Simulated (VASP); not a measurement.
# MoS₂: G0W0 on PBE, by volume over the given one and cell

MoS₂, R3m (no. 160), 3 atoms in the cell. PBE, GW; PAW potentials Mo_sv_GW, S_GW (PBE set).

| Volume over the given one | Cell | Quasiparticle gap on the mesh (eV) | Gap of the starting point on the mesh (eV) | Quasiparticle gap at the zone centre (eV) | Starting gap at the zone centre (eV) | Correction of the gap between the band edges on the mesh (eV) | Time (s) |
|---|---|---|---|---|---|---|---|
| 0.94 | scale = 0.94 | 1.70 | 1.13 | 4.09 | 3.43 | 0.57 | 245 |
| 0.97 | scale = 0.97 | 1.68 | 1.11 | 3.90 | 3.32 | 0.56 | 223 |
| 1 | as given | ? | ? | ? | ? | ? | 220 |
| 1.03 | scale = 1.03 | 1.62 | 1.08 | 3.56 | 3.05 | 0.54 | 194 |

What would be expected in the open row?

Answer: Quasiparticle gap on the mesh (eV): 1.65, Gap of the starting point on the mesh (eV): 1.10, Quasiparticle gap at the zone centre (eV): 3.71, Starting gap at the zone centre (eV): 3.18, Correction of the gap between the band edges on the mesh (eV): 0.55.

Limits: the gaps are those between levels on the mesh, so a band edge that lies off it isn't seen; an odd mesh misses the points of the zone boundary, where band edges often lie.

## Input of the first row

INCAR.step1:
```
  PREC = Accurate
  ENCUT = 400
  ISMEAR = 0
  SIGMA = 0.05
  LASPH = T
  LREAL = F
  GGA = PE
  ALGO = Normal
  EDIFF = 1E-8
  NELM = 150
  LWAVE = T
  LCHARG = F
  KPAR = 4
```

INCAR.step2, as INCAR.step1 but for:
```
- ALGO = Normal
- NELM = 150
+ ALGO = Exact
+ NELM = 1
+ ISTART = 1
+ NBANDS = 244
+ LOPTICS = T
```

INCAR.step3:
```
  PREC = Accurate
  ENCUT = 400
  ISMEAR = 0
  SIGMA = 0.05
  LASPH = T
  LREAL = F
  GGA = PE
  ALGO = EVGW0
  NBANDS = 244
  NBANDSGW = 17
  ENCUTGW = 160
  NOMEGA = 96
  PRECFOCK = Fast
  ISTART = 1
  LWAVE = F
  LCHARG = F
  NELMGW = 1
  OMEGAMAX = 20
  KPAR = 4
```

KPOINTS:
```
k-points
0
Gamma
  3 3 3
```

POSCAR:
```
MoS2
1.0
    1.5477460518      0.8935915996      6.0244545686
   -1.5477460518      0.8935915996      6.0244545686
    0.0000000000     -1.7871831992      6.0244545686
Mo S
1 2
Direct
    0.0000000000      0.0000000000      0.0000000000
    0.4170000000      0.4170000000      0.4170000000
    0.2500000000      0.2500000000      0.2500000000
```

Commands (each step's output is kept before the next begins):
```
cat potpaw_PBE.64/Mo_sv_GW/POTCAR potpaw_PBE.64/S_GW/POTCAR > POTCAR
cp INCAR.step1 INCAR
mpirun -np 4 vasp_std > vasp.out
cp INCAR.step2 INCAR
mpirun -np 4 vasp_std > vasp.out
cp INCAR.step3 INCAR
mpirun -np 4 vasp_std > vasp.out
```

VASP 6.6.1 took 245 s on 4 cores (Intel Xeon Platinum 8259CL @ 2.50GHz (Skylake/Cascade Lake)), a shared host.
